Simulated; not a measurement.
input.yaml

```yaml
crystal:
  lattice:
    - [0.0, 2.5072019934, 2.5072019934]
    - [2.5072019934, 0.0, 2.5072019934]
    - [2.5072019934, 2.5072019934, 0.0]
  atoms:
    - { symbol: Ni, position: [0.125, 0.125, 0.125] }
    - { symbol: Ni, position: [0.875, 0.875, 0.875] }
hamiltonian:
  xc: r2scan
  pseudopotentials:
    kind: paw
    paw:
      Ni: "pseudopotentials/Ni.paw"
basis:
  ecutwfc: 500
  fft_grid_basis: typed
kpoints:
  mp_grid: { grid: [18, 18, 18], shift: [0, 0, 0] }
magnetization:
  spin_polarized: false
scf:
  occupations: { method: fermi_dirac, width: 0.1 }
output:
  write_density: true
  write_potential: true
  elf: true
  volumetric_format: npy
```

Terminal output

```
Engine: dft, x86_64-unknown-linux-gnu
Pseudopotentials: kind: paw
Pseudopotential: Ni, paw, valence charge 18, recommended cutoff 500 eV (meta_gga) 
Functional definition: r2SCAN
  parameter k0 = 0.174
  parameter k1 = 0.065
  parameter a1 = 4.9479
  exchange = r2scan_x(k0 = k0, k1 = k1, a1 = a1)
  correlation = r2scan_c
Crystal: 2 atoms, lattice volume = 31.521 Å³
Basis set: ecut = 500 eV, 821 PW (Γ), exchange–correlation on 108×108×108 points (64 copies of the dense FFT grid, shifted against one another)
Bands: 22, of which v1, the nominal top of the filled ones, is band 18 counted from 1 (17 counted from 0)
Symmetry: 48 space group operations
Space group: Fd-3m (ITA 227), of the structure as read, at distance tolerance 3.2e-5 Å
k-points: 195 of 5832
Non-local potential: Ni, projectors of the file, l = 0: 3, l = 1: 2, l = 2: 3, l = 3: 1
PAW form: soft (Blöchl's): semilocal exchange-correlation on the pseudo side does not see the compensation charge
PAW frozen core: Ni, regenerated for the run's functional (the file was generated under x = pbe(κ = 0.804, μ = 0.2195149727645171), c = pbe(β = 0.06672455060314922))
PAW one-centre angular grid: Ni, 590 points (default); XC on 160 Gauss nodes
Initial density: superposition of atomic densities (neutral atoms: chi_scale 0, normalization atom), corrected by the library's trained network
Initial wavefunctions: pseudopotential atomic-orbital guess
Functional: x = r2scan, c = r2scan; τ floored in thin density (d = 2e-4 eV/Å³)
SCF iter   1: F=—  HF=-11687.724613 eV  |F-HF|=—  |Δ(HF+E_count)|=         —  Δρ=2.84e-2  dr2=1.69e-1  dr2_τ=6.92e-2  ethr=1.77e-3  ⟨swp⟩=5.6  Hψ=17053  notcnv=0
SCF iter   2: F=—  HF=-11687.826500 eV  |F-HF|=—  |Δ(HF+E_count)|=   1.02e-1  Δρ=2.99e-2  dr2=1.39e-1  dr2_τ=1.00e-3  ethr=4.70e-4  ⟨swp⟩=3.0  Hψ=10044  notcnv=0
SCF iter   3: F=—  HF=-11687.811144 eV  |F-HF|=—  |Δ(HF+E_count)|=   1.54e-2  Δρ=1.48e-2  dr2=4.37e-2  dr2_τ=6.12e-5  ethr=3.87e-4  ⟨swp⟩=2.4  Hψ=7118  notcnv=0
SCF iter   4: F=—  HF=-11687.804647 eV  |F-HF|=—  |Δ(HF+E_count)|=   6.50e-3  Δρ=2.51e-3  dr2=1.42e-3  dr2_τ=2.04e-5  ethr=1.21e-4  ⟨swp⟩=2.2  Hψ=6472  notcnv=0
SCF iter   5: F=—  HF=-11687.804824 eV  |F-HF|=—  |Δ(HF+E_count)|=   1.77e-4  Δρ=2.65e-3  dr2=1.40e-3  dr2_τ=6.25e-6  ethr=3.95e-6  ⟨swp⟩=1.7  Hψ=4926  notcnv=0
SCF iter   6: F=—  HF=-11687.804646 eV  |F-HF|=—  |Δ(HF+E_count)|=   1.78e-4  Δρ=5.23e-4  dr2=5.46e-5  dr2_τ=4.42e-7  ethr=3.88e-6  ⟨swp⟩=2.1  Hψ=6736  notcnv=0
SCF iter   7: F=—  HF=-11687.804638 eV  |F-HF|=—  |Δ(HF+E_count)|=   7.81e-6  Δρ=9.26e-5  dr2=1.69e-6  dr2_τ=9.12e-9  ethr=1.52e-7  ⟨swp⟩=2.3  Hψ=6528  notcnv=0
SCF iter   8: F=-11687.804638 eV  HF=-11687.804638 eV  |F-HF|=2.36e-10  |Δ(HF+E_count)|=   1.74e-7  Δρ=3.16e-6  dr2=1.75e-9  dr2_τ=8.46e-11  ethr=2.78e-10  ⟨swp⟩=3.4  Hψ=17771  notcnv=0
SCF 1 converged in 8 iterations: F = -11687.804638 eV  dr2 = 1.75e-9
SCF converged after 8 iterations
Free energy (F): -11687.804638 eV
Harris-Foulkes:  -11687.804638 eV  (|F-HF|=2.36e-10)
Internal energy: -11687.598568 eV  (E = F + TS)
E sigma→0 (E₀):  -11687.701603 eV
Entropy (-TS):   -0.206070 eV (-103.035 meV/atom)
Fermi energy:    10.909521 eV
--- Per-component energies (eV) ---
  E_band       = -864.138384
  E_kinetic    = 564.854397
  E_local      = -8787.193732  (includes V_loc(G=0)·N_el)
  E_nonlocal   = 1289.236522
  E_hartree    = 3707.578391
  E_xc         = -154.037422
  E_vxc        = -228.721686  (∫ρ·V_xc dr)
  E_paw        = -3295.470285  (= ΣΔE_a)
  E_vpaw       = -1134.566237  (= ΣTr[D̂ρ^β])
  E_aug_tail   = 0.000477  (compensation charges beyond the density's cutoff)
  E_vtau       = 17.099916  (kinetic-family band-sum trace: ∫τ·v_τ [+ j·A + Jᵃ·Aᵃ] dr)
  E_ewald      = -5011.966779
  E_core_change = -0.600137  (= ΣΔE_core)
  E_smearing   = -0.206070  (= −TS)
  E_closure    = 0.000000  (closes the sum)
  Σ components = -11687.804638   (vs F -11687.804638, Δ=0.00e0)
--- Band table (eV; the first three rows and the last of 195) ---
  k-point 0: bands = ["-95.8652", "-95.7403", "-54.8627", "-54.8627", "-54.8627", "-54.6091", "-54.6091", "-54.6091", "4.0454", "8.0281", "8.0281", "8.0973", "8.0973", "8.0973", "9.7512", "9.7512", "9.7512", "10.7921", "10.7921", "23.6775", "23.6775", "23.6775"]
  k-point 1: bands = ["-95.8644", "-95.7410", "-54.8635", "-54.8635", "-54.8623", "-54.6095", "-54.6082", "-54.6082", "4.1049", "7.9725", "7.9725", "8.1001", "8.1657", "8.1657", "9.7301", "9.7471", "9.7471", "10.7930", "10.7930", "22.2791", "23.1744", "23.1744"]
  k-point 2: bands = ["-95.8623", "-95.7431", "-54.8658", "-54.8658", "-54.8613", "-54.6109", "-54.6059", "-54.6059", "4.2818", "7.9115", "7.9115", "8.1094", "8.2616", "8.2616", "9.6685", "9.7388", "9.7388", "10.7945", "10.7945", "20.5574", "22.5458", "22.5458"]
  k-point 194: bands = ["-95.8026", "-95.8026", "-54.9126", "-54.9126", "-54.7372", "-54.7372", "-54.5606", "-54.5606", "7.5272", "7.5272", "8.3194", "8.3194", "8.8682", "8.8682", "9.2367", "9.2367", "10.9919", "10.9919", "12.8700", "12.8700", "14.0091", "14.0091"]
```

Launched by

```sh
dft run input.yaml --threads 1 --pin off --max-ram 3584MiB --backend cpu --events-out ev --progress --plain --runs-dir out
```

On 1 thread of Intel(R) Xeon(R) Platinum 8259CL CPU @ 2.50GHz (Skylake/Cascade Lake) (shared host) this took about 29 s of wall time and 29 s of CPU time.
